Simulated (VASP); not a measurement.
Runs of VASP 6.6.1 on GaF. It takes space group F-43m (No. 216, cubic). The conventional cell has a = 5.154 Å, b = 5.154 Å, c = 5.154 Å, α = 90.00°, β = 90.00°, γ = 90.00°. Ga (site symmetry -43m) has 4 F at 2.23 Å as nearest neighbours. F (site symmetry -43m) is surrounded by 4 Ga at 2.23 Å. The cell was built by a generator and needn't be a form met in nature.

| task | level | spin | cell | k mesh | cutoff (eV) | gap on the mesh (eV) | pressure (GPa) | relaxed volume (Å³/atom) |
| --- | --- | --- | --- | --- | --- | --- | --- | --- |
| relaxation of cell and atoms | RPBE+D4 | off | relaxed | 9 × 9 × 9 | 600 | 2.42 | -0.1 | 22.52 |
| relaxation of cell and atoms | RPBE+D3(BJ) | off | relaxed | 9 × 9 × 9 | 600 | (d) | -0.1 | 24.27 |
| relaxation of cell and atoms | revPBE+D3 | off | relaxed | 9 × 9 × 9 | 600 | 2.79 | 0.0 | 25.09 |
| relaxation of cell and atoms | RPBE+D3 | off | relaxed | 9 × 9 × 9 | 600 | 2.81 | 0.0 | (a) |
| band structure | r2SCAN | off | as given | 9 × 9 × 9 | 520 | 1.15 | 12.4 | - |
| band structure | r2SCAN | SOC, no magnetisation | as given | 7 × 7 × 7 | 520 | - | 12.4 | - |
| relaxation of cell and atoms | revPBE+D3(BJ) | off | relaxed | 9 × 9 × 9 | 600 | 2.72 | 0.0 | (c) |
| relaxation of cell and atoms | PBEsol+rVV10 | off | relaxed | 9 × 9 × 9 | 600 | 1.94 | 0.0 | 21.06 |
| relaxation of cell and atoms | PBEsol+D4 | off | relaxed | 9 × 9 × 9 | 600 | 2.03 | 0.1 | 21.36 |
| relaxation of cell and atoms | revPBE+D4 | off | relaxed | 9 × 9 × 9 | 600 | (b) | -0.1 | 22.53 |
| band structure | SCAN | off | as given | 9 × 9 × 9 | 520 | 1.26 | 12.0 | - |

Alike in all rows: potentials or basis VASP PAW PBE potentials, release 64 (Ga_d, F); smearing fermi-dirac 0.05 eV.

Fill in the values left out.

(a) 25.03; (b) 2.41; (c) 24.58; (d) 2.70.

Caveats: the PAW data sets were made with another functional, which shifts forces and pressure a little; the volume moved by over 15 % at a fixed basis, so the end points are rough (some runs); an odd mesh through Γ misses points on the zone boundary, where band edges often lie (some runs); the mesh misses the band edges, which the band path finds closer together (some runs).

A k mesh can miss the band edges, and rows without SOC leave out spin-orbit coupling on Ga.

Timing: 11 timed runs behind this (inputs of 2 atoms) took 1.7 to 9.4 min of wall time each (median 2.9 min), on one MPI rank of AMD EPYC 7R13 (Zen 3) or Intel Xeon Platinum 8559C (Emerald Rapids). Among them: RPBE+D3 cell relaxation, 1.7 min; RPBE+D4 cell relaxation, 2.3 min; SCAN band structure, 2.4 min; r2SCAN band structure, 2.9 min; revPBE+D3 cell relaxation, 2.9 min; r2SCAN band structure with spin-orbit coupling, 9.4 min. Launch command of the longest: `mpirun -np 1 vasp_ncl > vasp.out`. Each time covers all that its run computed. The hosts were shared with other jobs.
